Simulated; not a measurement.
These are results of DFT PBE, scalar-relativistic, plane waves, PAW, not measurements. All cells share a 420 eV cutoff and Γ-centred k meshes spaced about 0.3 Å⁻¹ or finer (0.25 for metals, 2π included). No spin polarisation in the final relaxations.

All energies are static (0 K, no zero-point motion). All come from trial cells, and lower structures may exist.

Task: These unrelaxed guesses for ZnGe2N2 are each relaxed within their symmetry. Order them by the energy at which they end, lowest first.
A.

```cif
data_structure
_symmetry_space_group_name_H-M 'R-3m:H'
_symmetry_Int_Tables_number 166
_cell_length_a 2.9857
_cell_length_b 2.9857
_cell_length_c 24.5774
_cell_angle_alpha 90.000
_cell_angle_beta 90.000
_cell_angle_gamma 120.000
_cell_volume 189.74
loop_
_atom_site_label
_atom_site_type_symbol
_atom_site_symmetry_multiplicity
_atom_site_Wyckoff_symbol
_atom_site_fract_x
_atom_site_fract_y
_atom_site_fract_z
_atom_site_occupancy
Zn1 Zn 3 a 0.00000 0.00000 0.00000 1
Ge1 Ge 6 c 0.00000 0.00000 0.21395 1
N1 N 6 c 0.33333 0.66667 0.04256 1
```

B.

```cif
data_structure
_symmetry_space_group_name_H-M 'P-3m1'
_symmetry_Int_Tables_number 164
_cell_length_a 3.2000
_cell_length_b 3.2000
_cell_length_c 8.0000
_cell_angle_alpha 90.000
_cell_angle_beta 90.000
_cell_angle_gamma 120.000
_cell_volume 70.94
loop_
_atom_site_label
_atom_site_type_symbol
_atom_site_symmetry_multiplicity
_atom_site_Wyckoff_symbol
_atom_site_fract_x
_atom_site_fract_y
_atom_site_fract_z
_atom_site_occupancy
Zn1 Zn 1 a 0.00000 0.00000 0.00000 1
Ge1 Ge 2 d 0.33333 0.66667 0.34500 1
N1 N 2 c 0.00000 0.00000 0.76600 1
```

C.

```cif
data_structure
_symmetry_space_group_name_H-M 'Cmc2_1'
_symmetry_Int_Tables_number 36
_cell_length_a 10.6598
_cell_length_b 5.5795
_cell_length_c 4.8991
_cell_angle_alpha 90.000
_cell_angle_beta 90.000
_cell_angle_gamma 90.000
_cell_volume 291.38
loop_
_atom_site_label
_atom_site_type_symbol
_atom_site_symmetry_multiplicity
_atom_site_Wyckoff_symbol
_atom_site_fract_x
_atom_site_fract_y
_atom_site_fract_z
_atom_site_occupancy
Zn1 Zn 4 a 0.00000 0.71020 0.67403 1
Ge1 Ge 8 b 0.68392 0.35011 0.83372 1
N1 N 8 b 0.71865 0.37191 0.18127 1
```

D.

```cif
data_structure
_symmetry_space_group_name_H-M 'Ibam'
_symmetry_Int_Tables_number 72
_cell_length_a 5.7000
_cell_length_b 9.0000
_cell_length_c 5.5000
_cell_angle_alpha 90.000
_cell_angle_beta 90.000
_cell_angle_gamma 90.000
_cell_volume 282.15
loop_
_atom_site_label
_atom_site_type_symbol
_atom_site_symmetry_multiplicity
_atom_site_Wyckoff_symbol
_atom_site_fract_x
_atom_site_fract_y
_atom_site_fract_z
_atom_site_occupancy
Zn1 Zn 4 a 0.00000 0.00000 0.75000 1
Ge1 Ge 8 j 0.66000 0.84500 0.00000 1
N1 N 8 j 0.69000 0.62000 0.00000 1
```

Result: C (ends in Cmc2_1, 0 meV/atom), B (ends in P-3m1, 30 meV/atom), D (ends in Ibam, 52 meV/atom), A (ends in R-3m, 130 meV/atom). Even the lowest end lies +0.20 eV/atom against the elements.

No dispersion correction is applied, so the spacing and binding between layers, chains or molecules are poorly described (R-3m), and this can change margins and order among such cells. With atoms moved at random, Cmc2_1 came back. Without a clear test, and held by symmetry: P-3m1, Ibam and R-3m. Some types were kept out of the candidates beforehand, so the set may lack a known form.

Timing: 8 of the runs behind this (PBE cell relaxation; inputs of 5 to 10 atoms) took 9.6 s to 10 min of wall time each (median 1.8 min), on one thread of Intel Xeon at 2.7 GHz. Launch command: `dft run input.yaml --threads 1 --pin off --max-ram 2560MiB --backend cpu --events-out ev --progress --plain --runs-dir out`. The hosts were shared, and the program was a development build.
